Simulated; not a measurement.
# Is this BeH2 structure stable?

It was reached by relaxing an invented guess, and it needn't be the stable form of this composition.

Computed with DFT PBE, scalar-relativistic, plane waves, PAW. Cutoff 420 eV, Γ-centred 6×6×6 mesh (9-atom cell), Gaussian smearing of 0.02 eV, no spin polarisation.

```xyz
9
Lattice="3.2969 1.9034 2.2371 -3.2969 1.9034 2.2371 0.0000 -3.8069 2.2371" Properties=species:S:1:pos:R:3 pbc="T T T"
Be    1.4088    0.0000    3.3556
Be   -0.7044    1.2201    3.3556
Be   -0.7044   -1.2201    3.3556
H     2.2874    0.1549    2.2371
H     0.7196    1.2464    3.3556
H     0.7196   -1.2464    3.3556
H    -1.0095   -2.0584    2.2371
H    -1.2778    1.9034    2.2371
H    -1.4392    0.0000    3.3556
```

Energies over the elements count from the elements' standard structures at the same level (H₂ as a molecule), with no fitted energy shifts.

Question: These tests were run: energy against the elements; phonons on a 2×2×2 q mesh. What do they show?

Answer:

```csv
test,result
energy against the elements,−0.048 eV/atom
phonons on a 2×2×2 q mesh,imaginary modes down to 86i cm⁻¹
```

It fails one test: phonons on a 2×2×2 q mesh. So it isn't even a local minimum.

With hydrogen, zero-point motion can shift formation energies by some tens of meV/atom. The run for the phonons used a 6×6×6 k mesh.

Wall-clock times, where recorded: PBE single point (9 atoms), 2.5 s; PBE cell relaxation (2 runs, 9 atoms), 13 to 27 s each; PBE phonon run, 4.5 min. They ran on one thread of Arm Neoverse V2. Launch command: `dft run input.yaml --threads 1 --pin off --max-ram 2560MiB --backend cpu --events-out ev --progress --plain --runs-dir out`. This isn't a like-for-like benchmark. The hosts were shared, and the program was a development build.
